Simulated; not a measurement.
The calculation used DFT PBE, scalar-relativistic, plane waves, PAW. Cutoff 420 eV, Γ-centred meshes of about 0.25 Å⁻¹ or finer for metals and 0.3 Å⁻¹ for insulators (2π included), Gaussian smearing. No spin polarisation.

Temperature and zero-point effects are left out.

Compare these two cells of ZnCdSe4S2, each relaxed at this level.

A.

```
CELL_PARAMETERS angstrom
4.13130 0.00000 0.00000
-2.06565 3.57781 0.00000
0.00000 0.00000 12.72912
ATOMIC_POSITIONS crystal
Zn 0.33333 0.66667 0.25671
Cd 0.00000 0.00000 0.00352
Se 0.66667 0.33333 0.90938
Se 0.00000 0.00000 0.64450
Se 0.33333 0.66667 0.74948
Se 0.66667 0.33333 0.52753
S 0.33333 0.66667 0.44271
S 0.00000 0.00000 0.20617
```

B.

```
CELL_PARAMETERS angstrom
4.48050 0.00000 0.00000
0.00000 4.48050 0.00000
0.00000 0.00000 12.11562
ATOMIC_POSITIONS crystal
Zn 0.00000 0.00000 0.00000
Cd 0.50000 0.50000 0.00000
Se 0.00000 0.00000 0.59067
Se 0.00000 0.00000 0.40933
Se 0.50000 0.50000 0.59068
Se 0.50000 0.50000 0.40932
S 0.00000 0.50000 0.10104
S 0.50000 0.00000 0.89896
```

Task: Which is lower in energy, and by how much?

Result: B is lower, by 34 meV/atom. A has space group P3m1 (No. 156), 23.5 Å³/atom and no gap on its mesh; B has space group P-4m2 (No. 115), 30.4 Å³/atom and no gap. B holds Se–Se pairs (shortest 2.20 Å); in A the shortest Se–Se distance is 2.73 Å, near bonding range too. In A, Zn is surrounded by 4 S at 2.37–2.47 Å; Cd has 1 S at 2.58 Å and 3 Se at 2.67 Å; Se on its first site has 3 Cd at 2.67 Å and 3 Se at 3.14 Å; S on its first site has 1 Zn at 2.37 Å and 3 Se at 2.62 Å; 4 more sites not described. In B, Zn is surrounded by 4 S at 2.55 Å and 4 Cd at 3.17 Å; Cd has 4 S at 2.55 Å and 4 Zn at 3.17 Å; Se on its first site is surrounded by 1 Se at 2.20 Å; S has 2 Cd at 2.55 Å and 2 Zn at 2.55 Å; 1 more site not described. Both come from trial cells of a structure search, whose lowest cell (Pm, 27.4 Å³/atom) lies 39 meV/atom below the lower of the two.

No dispersion correction is applied, so the spacing and binding between layers, chains or molecules are poorly described (P3m1, P-4m2), and this can change margins and order among such cells. Cells relaxed within their symmetry can be saddle points. Some types were kept out of the candidates beforehand, so the set may lack a known form.

Timing: 3 of the runs behind this (PBE cell relaxation; inputs of 8 atoms) took 1.7 to 27 min of wall time each, on 1 to 4 threads of Arm Neoverse N1. Launch command of the longest: `dft run input.yaml --threads 1 --pin off --max-ram 2560MiB --backend cpu --events-out ev --progress --plain --runs-dir out`. The hosts were shared, and the program was a development build.
